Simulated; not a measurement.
This is a relaxation of cell and atoms with a plane-wave code on InGa₃N₄, ordered on the zincblende lattice (P-4m2) with 8 atoms a cell; the level of theory is PBE. The starting cell was estimated from covalent radii.

input.yaml:
```yaml
crystal:
  lattice:
    - [3.0514518471, 0.0, 0.0]
    - [0.0, 3.0514518471, 0.0]
    - [0.0, 0.0, 8.6308091741]
  atoms:
    - { symbol: Ga, position: [0.0, 0.0, 0.75] }
    - { symbol: "N", position: [0.0, 0.5, 0.875] }
    - { symbol: Ga, position: [0.5, 0.5, 0.0] }
    - { symbol: "N", position: [0.5, 0.0, 0.125] }
    - { symbol: Ga, position: [0.0, 0.0, 0.25] }
    - { symbol: "N", position: [0.0, 0.5, 0.375] }
    - { symbol: In, position: [0.5, 0.5, 0.5] }
    - { symbol: "N", position: [0.5, 0.0, 0.625] }
kpoints:
  mp_grid: { grid: [8, 8, 4] }
hamiltonian:
  xc: pbe
scf:
  occupations: { method: fermi_dirac, width: 0.02 }
relax:
  f_tol: 0.005
  cell: {}
```

Run as `dft run input.yaml --threads 4 --pin off --max-ram 6451MiB --backend cpu --events-out ev --progress --plain --runs-dir out`. It took 43 s on 4 threads of Arm Neoverse V1 (shared host); peak host memory 0.49 GiB.

Output, abridged:
```
Functional definition: PBE
Crystal: 8 atoms, lattice volume = 80.365 Å³
Basis set: ecut = 420 eV, 1549 PW (Γ)
Bands: 44, of which v1, the nominal top of the filled ones, is band 36 counted from 1 (35 counted from 0)
Symmetry: 8 space group operations
Space group: P-4m2 (ITA 115)
k-points: 45 of 256 (time reversal used)
relax step 1: F+E_penalty+E_count = -18480.29496926 eV  max|allowed force component| = 6.013e0 eV/Å  Δτ_max = 0.0000 Å  P = +69.607 GPa  Ω = 80.365 Å³
relax step 2: F+E_penalty+E_count = -18484.40543980 eV  max|allowed force component| = 1.130e0 eV/Å  Δτ_max = 0.1469 Å  P = +18.347 GPa  Ω = 92.587 Å³
relax step 3: F+E_penalty+E_count = -18484.82840339 eV  max|allowed force component| = 3.384e-1 eV/Å  Δτ_max = 0.0305 Å  P = +5.102 GPa  Ω = 98.067 Å³
relax step 4: F+E_penalty+E_count = -18484.86701281 eV  max|allowed force component| = 1.139e-2 eV/Å  Δτ_max = 0.0180 Å  P = -0.600 GPa  Ω = 101.010 Å³
relax step 5: F+E_penalty+E_count = -18484.86876643 eV  max|allowed force component| = 3.908e-3 eV/Å  Δτ_max = 0.0009 Å  P = +0.035 GPa  Ω = 100.661 Å³
relax step 6: F+E_penalty+E_count = -18484.86874405 eV  max|allowed force component| = 9.712e-4 eV/Å  Δτ_max = 0.0003 Å  P = -0.001 GPa  Ω = 100.680 Å³
relax step 7: F+E_penalty+E_count = -18485.04508980 eV  max|allowed force component| = 1.675e-2 eV/Å  Δτ_max = 0.0000 Å  P = +2.074 GPa  Ω = 100.680 Å³  (SCF on a basis re-selected at this cell)
relax step 8: F+E_penalty+E_count = -18485.04986398 eV  max|allowed force component| = 1.750e-2 eV/Å  Δτ_max = 0.0024 Å  P = +0.204 GPa  Ω = 101.849 Å³
relax step 9: F+E_penalty+E_count = -18485.04956450 eV  max|allowed force component| = 2.856e-3 eV/Å  Δτ_max = 0.0009 Å  P = +0.006 GPa  Ω = 101.977 Å³
relax step 10: F+E_penalty+E_count = -18485.05346025 eV  max|allowed force component| = 2.838e-3 eV/Å  Δτ_max = 0.0000 Å  P = +0.008 GPa  Ω = 101.977 Å³  (SCF on a basis re-selected at this cell)
Free energy (F): -18485.053460 eV
Fermi energy:    9.713429 eV
--- Forces (eV/Å), atoms counted from 1 ---
  atom   1  Ga      0.00000      0.00000      0.00284
  atom   2  N       0.00000      0.00000    -0.00101
  atom   3  Ga      0.00000      0.00000      0.00000
  atom   4  N       0.00000      0.00000      0.00101
  atom   5  Ga      0.00000      0.00000    -0.00284
  atom   6  N       0.00000      0.00000      0.00133
  atom   7  In      0.00000      0.00000      0.00000
  atom   8  N       0.00000      0.00000    -0.00133
--- Stress (GPa, compression-positive) ---
        0.003390       0.000000       0.000000
        0.000000       0.003390       0.000000
        0.000000       0.000000       0.017925
  P = ⅓ Tr σ = 0.0082 GPa (0.082 kbar)
--- Relaxed structure (8 steps of the walk, 8 accepted, 2 SCFs on fresh bases) ---
  F+E_penalty+E_count = -18485.05346025 eV   max|allowed force component| = 2.838e-3 eV/Å
  cell:  # Å, volume = 101.9774 Å³
    - [3.294248, 0.000000, 0.000000]
    - [0.000000, 3.294248, 0.000000]
    - [0.000000, 0.000000, 9.397047]
  atoms:
    - { symbol: Ga, position: [0.000000, 0.000000, 0.764029] }
    - { symbol: N, position: [0.000000, 0.500000, 0.882149] }
    - { symbol: Ga, position: [0.500000, 0.500000, 0.000000] }
    - { symbol: N, position: [0.500000, 0.000000, 0.117851] }
    - { symbol: Ga, position: [0.000000, 0.000000, 0.235971] }
    - { symbol: N, position: [0.000000, 0.500000, 0.352582] }
    - { symbol: In, position: [0.500000, 0.500000, 0.500000] }
    - { symbol: N, position: [0.500000, 0.000000, 0.647418] }
```

The walk took 8 steps, besides SCFs solved again on a fresh basis, and changed the volume by +26.9 %. The last SCF, on a fresh basis, lies 595 meV an atom below the first. Final cell: space group P-4m2 (No. 115), tetragonal; conventional cell a = 3.294 Å, c = 9.397 Å, 12.75 Å³ an atom. Ga has 4 N at 1.98–1.99 Å; N has 4 Ga at 1.98–1.99 Å; Ga has 4 N at 1.98 Å; N has 2 Ga at 1.98 Å and 2 In at 2.15 Å; In has 4 N at 2.15 Å.

(Calculated; spin-unpolarised; the phase may be known or hypothetical.)
